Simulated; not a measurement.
**Notes on BC2Se**

```yaml
crystal:
  lattice:
    - [3.03597, 0.00000, 0.00000]
    - [0.00000, 3.00522, 0.00000]
    - [0.00000, 0.00000, 4.30788]
  atoms:
    - { symbol: B, position: [0.50000, 0.00000, 0.12400] }
    - { symbol: C, position: [0.00000, 0.00000, 0.86600] }
    - { symbol: C, position: [0.00000, 0.50000, 0.63100] }
    - { symbol: Se, position: [0.50000, 0.50000, 0.38000] }
```

The numbers come from plane-wave PAW DFT: r2SCAN, spin-orbit coupling, 500 eV, 6×6×5 Γ-centred k points, fermi-dirac occupations (width 0.1 eV). Nothing was relaxed.

The state carries no moments; the state need not be the lowest.

(1) Is there a gap?

(2) What does the stress say?

(3) Where is the largest force?

(4) Is it stable against the elements?

Origin: a known structure type with other elements, at an estimated volume, so it need not be a known compound. Caveats: started without moments under time reversal, so no moment could form; the k mesh is coarse if the cell is a metal; atoms or cell far from equilibrium.

Answers

(1) It is a metal, with about 0.79 states/eV a cell as the mean within 0.25 eV of the Fermi level, mostly C p (32 %), C s (25 %) and B p (16 %).

(2) The pressure is 5.0 GPa (compression positive), so with the atoms held at these fractions the cell would first expand; the forces are large, so a full relaxation may end otherwise. The principal stresses -4.9, 7.5, 12.3 GPa differ, so its shape would change too.

(3) The largest is on B1: 6.02 eV/Å, components (0.00, 0.00, -6.02). It makes 126° with the line to a nearest neighbour, Se4 at 1.86 Å.

(4) 1.61 eV an atom against the elements' usual phases (free molecules for gases, crystals otherwise, with no correction for O₂ or N₂), so at this geometry it isn't bound against them. Relaxing would lower it.

The run behind this (4 atoms in its input) took 39 s (wall time) on 2 threads (processor not recorded). The program was a development build.
